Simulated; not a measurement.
## Computed properties of Sn3GeTe4 (rhombohedral GeTe sites, Cm)

All numbers come from an electronic-structure code. No spin polarisation. The prototype was imposed, so other structures may be more stable.

Structure: an 8-atom cell of Sn3GeTe4 built on rhombohedral GeTe (relaxed group Cm), at its r2SCAN minimum. It is monoclinic, Cm (No. 8); a = 12.695 Å, b = 8.831 Å, c = 4.552 Å, β = 92.3° in the conventional setting, 31.87 Å³ an atom. Ge is surrounded by 3 Te at 2.84–2.85 Å; Te is surrounded by 1 Ge at 2.84 Å and 5 Sn at 3.06–3.47 Å; Sn is surrounded by 6 Te at 3.04–3.32 Å; Te is surrounded by 1 Ge at 2.85 Å and 4 Sn at 3.05–3.43 Å; Sn is surrounded by 6 Te at 3.01–3.47 Å; Te is surrounded by 5 Sn at 3.01–3.30 Å.

```yaml
crystal:
  lattice:
    - [6.34664, -4.41556, 0.09018]
    - [6.34664, 4.41556, 0.09018]
    - [-0.25055, 0.00000, 4.54519]
  atoms:
    - { symbol: Ge, position: [0.50739, 0.50739, 0.97019] }
    - { symbol: Te, position: [0.73049, 0.73049, 0.04237] }
    - { symbol: Sn, position: [0.49743, 0.99990, 0.50502] }
    - { symbol: Te, position: [0.73074, 0.24978, 0.55367] }
    - { symbol: Sn, position: [0.99990, 0.49743, 0.50502] }
    - { symbol: Te, position: [0.24978, 0.73074, 0.55367] }
    - { symbol: Sn, position: [0.00246, 0.00246, 0.99427] }
    - { symbol: Te, position: [0.23980, 0.23980, 0.04379] }
```

Gaps on the r2SCAN cell, each the least over its mesh and the special points:
```tsv
level	k mesh	gap (eV)	kind	edges	least direct gap (eV)
PBE	4×4×6	0.20	direct	Γ	0.20
r2SCAN	4×4×6	0.29	direct	Γ	0.29
HSE06	2×2×4	0.41	direct	Γ	0.41
```
PBE: smearing of 0.02 eV; the others have fixed occupations.
Wave cutoffs: 420 eV, 500 eV (r2SCAN).

HSE06 gives a direct gap of 0.41 eV at Γ.

r2SCAN covers 42 % of the step from PBE to HSE06, while HSE06 needs about 4 times r2SCAN's rough cost (on a coarser mesh). All these functionals give a gap of the same kind, direct.

Spin-orbit coupling is left out, which matters wherever the heavy atoms make up the band edges.

Wall time of the runs with 8 atoms in the input: PBE band structure, 67 s; r2SCAN single point, 73 s; PBE relaxation, 3.2 min; HSE06 single point, 5.4 min; r2SCAN relaxation, 6.7 min. They ran on 4 threads of Arm Neoverse N1. Launch command: `dft run input.yaml --threads 4 --pin off --max-ram 6451MiB --backend cpu --events-out ev --progress --plain --runs-dir out`. Each time covers all that its run computed. The hosts were shared, so the times are rough. The program was a development build.
